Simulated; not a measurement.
These are results of an electronic-structure code, DFT PBE, scalar-relativistic, plane waves, PAW, not measurements. All cells share a 420 eV cutoff and Γ-centred k meshes spaced at most about 0.3 Å⁻¹ (about 0.25 or finer for metals, 2π included). Spin is collinear in cells that carry moments; the others ran without spin or lost their moments.

These are static total energies at zero pressure.

Two forms of Be₂SO₃ were relaxed alike.

A. (parallel moments up to 2.0 μB) Space group P6/mmm (No. 191), hexagonal, a = 5.252 Å, c = 3.501 Å. Around Be lie 3 O at 1.52 Å, 3 Be at 3.03 Å, 2 Be at 3.50 Å and 6 S at 3.50 Å; S has 12 O at 3.16 Å, 2 S at 3.50 Å and 12 Be at 3.50 Å (long against covalent radii, as for large ions); O has 2 Be at 1.52 Å, 4 O at 2.63 Å and 4 S at 3.16 Å.

B. (no moments) Space group P-3m1 (No. 164), trigonal, a = 2.635 Å, c = 7.673 Å. Be is surrounded by 6 O at 1.78–1.87 Å; S is surrounded by 6 O at 2.38 Å and 6 S at 2.64 Å; around O on a site of symmetry 3m lie 3 Be at 1.78 Å and 3 S at 2.38 Å; around O on a site of symmetry -3m lie 6 Be at 1.87 Å.

Task: Which form is favoured at zero pressure, and by what margin per atom?

Result: B is lower, by 119 meV/atom. A has space group P6/mmm (No. 191), 13.9 Å³/atom and no gap on its mesh; B has space group P-3m1 (No. 164), 7.7 Å³/atom and no gap. Counting O or S atoms around Be (for each partner element, those within 1.25 times its shortest distance or 1.15 times the sum of covalent radii, where it is the nearest in units of that sum or under 1.3), A has Be 3 and B has Be 6. Their magnetic states differ too. Both come from invented guesses. The lowest form computed isn't among them: it has space group P6/mmm (No. 191), 12.2 Å³/atom and lies 118 meV/atom below the best shown.

No dispersion correction is applied, so the spacing and binding between layers, chains or molecules are poorly described (P6/mmm, P-3m1), and this can change margins and order among such cells. The magnetic state reached may not be the lowest. Cells relaxed within their symmetry can be saddle points. Some types were kept out of the candidates beforehand, so the set may lack a known form.
